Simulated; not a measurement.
5 guesses for HfNb₃F and where they end

Level of theory: DFT PBE, scalar-relativistic, plane waves, PAW. All cells share a 420 eV cutoff and Γ-centred k meshes spaced at most about 0.3 Å⁻¹ (about 0.25 or finer for metals, 2π included). No spin polarisation in the final relaxations.

Each guess was relaxed in cell and atoms at zero pressure, within the symmetry of its start. All energies are static (0 K, no zero-point motion). Coordination counts Hf or Nb atoms around F (for each partner element, those within 1.25 times its shortest distance or 1.15 times the sum of covalent radii, where it is the nearest in units of that sum or under 1.3).

```tsv
guess	made from	start group	V start (Å³/atom)	end group	V end (Å³/atom)	coordination at the end	gap on mesh (eV)	E over the lowest end (meV/atom)
1	SmBRh3 type	Pm-3m	15.5	Pm-3m (antiperovskite)	17.2	F 6	0	0
2	random cell	P-6m2	16.8	P-6m2	19.7	F 3	0	368
3	RbNbO3 type	P4mm	12.9	?	?	?	?	?
4	random cell	P-6m2	16.3	P-6m2	34.6	F 3	0	950
5	random cell	Cmmm	32.8	Cmmm	22.9	F 2	0	871
```

Guess 3 as it starts:

```
CELL_PARAMETERS angstrom
3.91450 0.00000 0.00000
0.00000 3.91450 0.00000
0.00000 0.00000 4.21375
ATOMIC_POSITIONS crystal
Hf 0.50000 0.50000 0.52510
Nb 0.50000 0.50000 0.95090
Nb 0.50000 0.00000 0.47420
Nb 0.00000 0.50000 0.47420
F 0.00000 0.00000 0.00000
```

Question: Predict the end of this guess and its energy over the lowest end.

Answer: It ends in space group P4mm (No. 99), with a = 4.457 Å, c = 6.328 Å, 25.1 Å³/atom and no gap. It lies 0.57 eV/atom over the lowest end, above guess 2 and below guess 5. Counting Hf or Nb atoms around F, this end has F 4 and the lowest (guess 1) has F 6.

```yaml
crystal:
  lattice:
    - [4.45724, 0.00000, 0.00000]
    - [0.00000, 4.45724, 0.00000]
    - [0.00000, 0.00000, 6.32767]
  atoms:
    - { symbol: Hf, position: [0.50000, 0.50000, 0.54584] }
    - { symbol: Nb, position: [0.50000, 0.50000, 0.05158] }
    - { symbol: Nb, position: [0.50000, 0.00000, 0.28052] }
    - { symbol: Nb, position: [0.00000, 0.50000, 0.28052] }
    - { symbol: F, position: [0.00000, 0.00000, 0.26594] }
```

Energies over the elements count from the elements' standard structures at the same level (F₂ as a molecule), with no fitted energy shifts.

Question: Is the lowest end bound against the elements?

Answer: Yes: its formation energy is −0.09 eV/atom. Whether it is stable depends on the other phases of the system, which aren't compared here.

These runs have no spin–orbit coupling, which can matter for Hf. A magnetic state wasn't ruled out in cells without spin, among them Pm-3m, P-6m2 at 19.7 Å³/atom, P4mm, Cmmm, P-6m2 at 34.6 Å³/atom. Cells relaxed within their symmetry can be saddle points. A lower structure may well exist outside this small set. Some types were kept out of the candidates beforehand, so the set may lack a known form.

Time and hardware: 5 of the runs behind this (PBE cell relaxation; inputs of 5 atoms) took 31 s to 3 min of wall time each (median 1.8 min), on one thread of Intel Xeon Platinum 8259CL (Skylake/Cascade Lake). Launch command: `dft run input.yaml --threads 1 --pin off --max-ram 2560MiB --backend cpu --events-out ev --progress --plain --runs-dir out`. The hosts were shared, and the program was a development build.
